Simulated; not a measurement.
Runs of the program on CuO. The structure is hexagonal, space group P6_3mc (No. 186). The conventional cell has a = 3.288 Å, b = 3.288 Å, c = 5.385 Å, α = 90.00°, β = 90.00°, γ = 120.00°. Cu (site symmetry 3m) is surrounded by 4 O at 2.01 to 2.02 Å. O (site symmetry 3m) has 4 Cu at 2.01 to 2.02 Å as nearest neighbours. Measurements of this composition are mostly on another form, of space group No. 15.

```csv
task,level,U,cell,k mesh,cutoff (eV),points for each segment of the path,hubbard projectors,double counting,gap on the mesh (eV),pressure (GPa),largest force (eV/Å)
band structure,r2SCAN+U,Cu d U = 4.5 eV,as given,9 × 9 × 5,500,14,ortho-atomic (the default),fll (the default),none,-12.2,(a)
band structure,PBEsol,-,as given,9 × 9 × 5,420,14,-,-,none,-15.1,0.07
band structure,PBEsol+U,Cu d U = 5.3 eV,as given,9 × 9 × 5,420,14,ortho-atomic (the default),fll (the default),none,-12.2,0.07
phonons,LDA,-,as given,8 × 8 × 4,420,-,-,-,none,-,-
relaxation of cell and atoms,BLYP+D3(BJ),-,relaxed,9 × 9 × 5,420,-,-,-,none,0.0,-
```

Alike in all rows: potentials or basis built-in PAW; no spin polarisation; smearing fermi-dirac 0.05 eV.

Estimate the missing entries.

(a) 0.05.

Caveats: the run has no spin polarisation; the PAW data sets come from PBE, with cores solved anew for the run's functional, which leaves a small shift of forces and pressure; semilocal functionals often make such compounds metallic where correlation or magnetic order opens a gap, which also shifts bond lengths (some runs); U without spin polarisation on a metal has little footing (some runs); so large a pressure means that the cell lies far from this level's equilibrium, or that cutoff or potentials fall short (some runs); the plane-wave basis is chosen anew once the cell has moved, so the energies of steps on either side of that aren't comparable (some runs); pairwise dispersion overbinds metals, which lowers pressure and volume (some runs).

A gap of «none» marks a metal or a gap under the smearing width.

Runs at the PBE level aren't shown here.

Wall times: PBEsol band structure (4 atoms), 9.1 s; PBEsol+U band structure (4 atoms), 10 s; r2SCAN+U band structure (4 atoms), 19 s; BLYP+D3(BJ) cell relaxation (4 atoms), 31 s; LDA phonon run, 33 s. They ran on 2 threads of Arm Neoverse V1. Launch command: `dft run input.yaml --threads 2 --pin off --max-ram 5632MiB --backend cpu --events-out ev --progress --plain --runs-dir out`. Each time covers all that its run computed. The hosts were shared, so the times are rough. The program was a development build.
